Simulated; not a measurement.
# Is this ZrTi3N4 structure a true minimum?

It was reached by relaxing an invented guess, and it needn't be the stable form of this composition.

Level of theory: DFT PBE, scalar-relativistic, plane waves, PAW. Settings: cutoff 420 eV, Γ-centred mesh 12×12×6 on the computed 8-atom cell, Gaussian smearing of 0.10 eV; no spin polarisation.

The cell below (8 atoms, space group P4/mmm (No. 123)) is relaxed within its symmetry.

```xyz
8
Lattice="3.0848 0.0000 0.0000 0.0000 3.0848 0.0000 0.0000 0.0000 8.6893" Properties=species:S:1:pos:R:3 pbc="T T T"
Zr    1.5424    1.5424    0.0000
Ti    0.0000    0.0000    6.4073
Ti    0.0000    0.0000    2.2819
Ti    1.5424    1.5424    4.3446
N     0.0000    0.0000    0.0000
N     1.5424    1.5424    2.2445
N     0.0000    0.0000    4.3446
N     1.5424    1.5424    6.4448
```

For the test it was strained at random (σ = 1.5 % a component), the atoms were moved at random (σ = 0.15 Å), and all was relaxed again on a coarse 8×8×4 mesh (in the run’s order of axes) with 0.20 eV smearing, with no symmetry imposed.

**Question.** Does it come back?

**Answer.** It returns, within 1 meV/atom of the unmoved cell on that mesh and with the same symmetry when read at 0.1 Å. No instability shows in this cell; modes of other wave vectors, which need another repeat, aren't tested.

Wall times with 8 atoms in the input, where recorded: PBE single point, 7.7 s; PBE cell relaxation (2 runs), 2.1 to 5.7 min each. They ran on one thread of Intel Xeon Platinum 8259CL (Skylake/Cascade Lake). The times give a sense of scale, and aren't a controlled comparison. The hosts were shared, so the times are rough. The program was a development build.
